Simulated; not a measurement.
B4AsN3 as one 8-atom ordering (P-43m) on the zincblende lattice, relaxed with r2SCAN in a plane-wave code: the symmetry is P-43m (No. 215, cubic); a = 3.954 Å in the conventional setting, 7.72 Å³ an atom. Around N lie 4 B at 1.67 Å; around B lie 3 N at 1.67 Å and 1 As at 1.87 Å; around As lie 4 B at 1.87 Å. The primitive cell holds 8 atoms in 61.80 Å³. Values at 0 K without nuclear motion; no magnetic order is allowed, and the phase may be a hypothetical one.

Computed values: Without spin-orbit coupling PBE's valence top is a threefold level at Γ and the gap is 0.741 eV; with it the level splits into four states above two, Δ₀ = 0.152 eV apart. HSE06 (4×4×4) gives a least gap of 1.77 eV, direct. In PBE's bands the lowest conduction level rises by 0.072 eV from Γ to the point 0.0795 1/Å along Γ–X; the direct gap at Γ is 0.74 eV. r2SCAN's ε∞ is 5.93.

Question: What is the density?

Answer: The cell holds 3 N, 4 B, 1 As: M = 3×14.007 + 4×10.810 + 1×74.922 = 160.18 u in V = 61.80 Å³. ρ = 1.66054 × M/V = 1.66054 × 160.18/61.80 = 4.304 g/cm³, for the static r2SCAN lattice.

Question: If the centre of gravity stays and the conduction band doesn't move, what gap follows with spin-orbit coupling?

Answer: The fourfold level rises by Δ₀/3 = 0.051 eV and the twofold one falls by 2Δ₀/3, so E_g ≈ 0.741 − 0.051 = 0.690 eV. The PBE+SOC run gives 0.691 eV, +0.001 eV from the estimate.

Question: At what wavelength does absorption set in by HSE06, excitons left aside?

Answer: λ = 1239.84 eV nm/E: 700 nm for the least gap. The direct edge lies in the visible range.

Question: Estimate the electron mass at Γ from the rise of PBE's conduction level.

Answer: A parabola gives m*/mₑ = (ħ²/2mₑ) k²/ΔE = 3.810 × 0.0795²/0.072 = 0.334. The band flattens away from Γ; with E(1 + E/E_g) = ħ²k²/2m* the mass at the edge is 0.334/(1 + 0.072/0.74) = 0.305 (1/E_g is only a rough value for the bending). It is PBE's mass, and a gap that is too small makes it too light.

Question: What refractive index and reflectivity at normal incidence follow, below the gap and above the phonons?

Answer: n = √5.93 = 2.435; R = ((n − 1)/(n + 1))² = (1.435/3.435)² = 17.5 % a face.

Only the levels marked +SOC include spin-orbit coupling.

The meshes of the hybrids are coarse, so their gaps aren't converged to the digits shown.

Time and hardware: 6 timed runs behind this (inputs of 8 atoms) took 2.5 to 33 s of wall time each (median 9.8 s), on 4 threads of Arm Neoverse V2. Among them: PBE band structure, 2.5 s; r2SCAN relaxation, 9.7 s; PBE relaxation, 9.9 s; HSE06 single point, 25 s. Launch command: `dft run input.yaml --threads 4 --pin off --max-ram 6451MiB --backend cpu --events-out ev --progress --plain --runs-dir out`. Each time covers all that its run computed. The hosts were shared with other jobs. The program was a development build.
